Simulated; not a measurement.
## Calculated gradients around a point defect for BAs with Sn replacing As

Defect: Sn replacing As, cell charge -1, 54 atoms; a supercell of BAs (zinc blende type, F-43m) built from a COD entry, with the ions relaxed around the defect (PBE).

Space group F-43m (No. 216); a = 14.3310 Å.

| site | Wyckoff | site symmetry | x | y | z |
| --- | --- | --- | --- | --- | --- |
| B1 | 16e | .3m | 0.4119 | 0.0881 | 0.4119 |
| B3 | 24g | 2.mm | 0.7500 | 0.0825 | 0.7500 |
| B5 | 48h | ..m | 0.7496 | 0.9167 | 0.5833 |
| B14 | 4d | -43m | 0.7500 | 0.7500 | 0.7500 |
| B18 | 16e | .3m | 0.0834 | 0.5834 | 0.9166 |
| Sn | 4a | -43m | 0.5000 | 0.0000 | 0.5000 |
| As29 | 48h | ..m | 0.6672 | 0.0012 | 0.6672 |
| As32 | 16e | .3m | 0.8334 | 0.8334 | 0.6666 |
| As36 | 16e | .3m | 0.1668 | 0.6668 | 0.8332 |
| As42 | 24f | 2.mm | 0.0000 | 0.6668 | 0.0000 |

One atom of each set is listed; the run and its k-mesh use a cell of 54 atoms with edges of 10.13, 10.13, 10.13 Å.

Level of theory: DFT, r2SCAN, plane waves and PAW, scalar-relativistic, 500 eV cutoff, Γ-centred 2×2×2 k-points, Fermi–Dirac smearing 0.01 eV, cell charge -1.

C_Q = eQV_zz/h, which is 24.18 MHz for Q = 1 b and V_zz = 10²¹ V/m²; η = (V_xx − V_yy)/V_zz.

Moments used: Q(11B) = 40.59 mb; Q(75As) = 311.0 mb. A dash for C_Q marks nuclei without such a moment.

Task: What gradients do the nuclei at and around the defect feel?

Result: The run is not spin-polarised.

| site | atoms alike | distance (Å) | V_zz (10²¹ V/m²) | η | C_Q (MHz) |
| --- | --- | --- | --- | --- | --- |
| Sn | 1 | 0.00 | 0.00 | – | – |
| B1 | 4 | 2.19 | -1.09 | 0.00 | -1.07 |
| As29 | 12 | 3.39 | -3.30 | 0.61 | -24.8 |
| B5 | 12 | 3.95 | 0.055 | 0.85 | 0.054 |
| As42 | 6 | 4.77 | 0.36 | 0.98 | 2.69 |
| B3 | 6 | 5.20 | -0.26 | 0.88 | -0.256 |
| As36 | 4 | 5.85 | 0.49 | 0.00 | 3.67 |
| B14 | 1 | 6.21 | 0.00 | – | 0 |

The nearest sites are listed, then the nearest (where missing) and the farthest of each element: 8 of 10 sites, with |V_zz| up to 0.31 on the others.

In the pure host every site is cubic and has no gradient, so all of these come from the defect and its images.

The impurity has 4 B at 2.19 Å. Its isomer shift, from the density at the nucleus and a line fitted to measured compounds (rms miss 0.14 mm/s), is 1.47 mm/s against SnO₂, with ΔE_Q = 0.00 mm/s.

The defect repeats with the cell of 54 atoms, so it feels its images. B3, As36 and B14 lie about as near to a second image as to the first, so V_zz and η there (zeros too) aren't those beside a lone defect. The relaxation keeps the site symmetry -43m of the start, so the impurity can't leave its site; a start off the site could end lower. A uniform background compensates the cell's charge. Without spin–orbit coupling (the program notes it for Sn) the gradients can shift by some per cent, and by up to a factor of two as the program warns. Where η is near 1 the sign of V_zz means little.

Cost: the run behind this (54 atoms in its input) took 31 s (wall time) on 4 threads of Intel Xeon Platinum 8488C (Sapphire Rapids), with a peak memory of 5.1 GiB. Command: `dft run input.yaml --threads 4 --pin off --max-ram 8192MiB --backend cpu --events-out ev --progress --plain --runs-dir out`. The machine was shared with other jobs. The program was a development build.
